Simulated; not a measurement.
Method: DFT PBE, scalar-relativistic, plane waves, PAW. All cells share a 420 eV cutoff and Γ-centred k meshes spaced about 0.3 Å⁻¹ or finer (0.25 for metals, 2π included). No spin polarisation.

This relaxed Tl3B2As3 cell comes from a structure search over trial cells.

```yaml
crystal:
  lattice:
    - [6.56478, 0.00000, 0.00000]
    - [-3.28239, 5.68527, 0.00000]
    - [0.00000, 0.00000, 5.90449]
  atoms:
    - { symbol: Tl, position: [0.33333, 0.66667, 0.71204] }
    - { symbol: Tl, position: [0.66667, 0.33333, 0.71204] }
    - { symbol: Tl, position: [0.00000, 0.00000, 0.22951] }
    - { symbol: B, position: [0.33333, 0.66667, 0.13721] }
    - { symbol: B, position: [0.66667, 0.33333, 0.13721] }
    - { symbol: As, position: [0.50000, 0.00000, 0.28188] }
    - { symbol: As, position: [0.00000, 0.50000, 0.28188] }
    - { symbol: As, position: [0.50000, 0.50000, 0.28188] }
```

Wave vectors count in units of this cell's reciprocal vectors.

Question: Is this structure dynamically stable?

Answer: No. The phonons at Γ go imaginary, to 103i cm⁻¹ at q = (0.00, 0.00, 0.00). (Phonon run: 6×6×6 k mesh, Gaussian smearing of 0.01 eV.) With atoms moved at random and symmetry off, it falls by 213 meV/atom into P31m (No. 157). Conventional cell: a = 6.227 Å, c = 5.930 Å. Tl on a site of symmetry 3 is surrounded by 2 B at 2.93–3.00 Å, 3 As at 3.45 Å, 6 Tl at 3.60–3.79 Å and 3 As at 3.74 Å; around Tl on a site of symmetry 3m lie 3 As at 2.91 Å and 6 Tl at 3.79 Å; around B lie 3 As at 2.04 Å and 2 Tl at 2.93–3.00 Å; As is surrounded by 2 B at 2.04 Å, 1 Tl at 2.91 Å, 2 Tl at 3.45 Å, 4 As at 3.52 Å, 2 Tl at 3.74 Å and 2 As at 3.75 Å.

```
Tl B As
1.0
     6.22730    0.00000    0.00000
    -3.11365    5.39300    0.00000
     0.00000    0.00000    5.93049
Tl B As
3 2 3
Direct
  0.66667 0.33333 0.25340
  0.33333 0.66667 0.25340
  0.00000 0.00000 0.05204
  0.66667 0.33333 0.74699
  0.33333 0.66667 0.74699
  0.34791 0.00000 0.72448
  0.65209 0.65209 0.72448
  0.00000 0.34791 0.72448
```

Spin–orbit coupling, which can matter for Tl, is left out. The cell is a metal run without spin; a magnetic state may lie lower. Phonons of metals hang on the k mesh and the smearing.

Wall times, where recorded: PBE cell relaxation (2 runs, 8 atoms), 4.4 to 5.3 min each on one thread; PBE phonon run, 5.7 min on 3 threads. They ran on Intel Xeon Platinum 8259CL (Skylake/Cascade Lake). Launch command of the longest: `dft run input.yaml --threads 3 --pin off --max-ram 7680MiB --backend cpu --events-out ev --progress --plain --runs-dir out`. Each time covers all that its run computed. The hosts were shared, so the times are rough. The program was a development build.
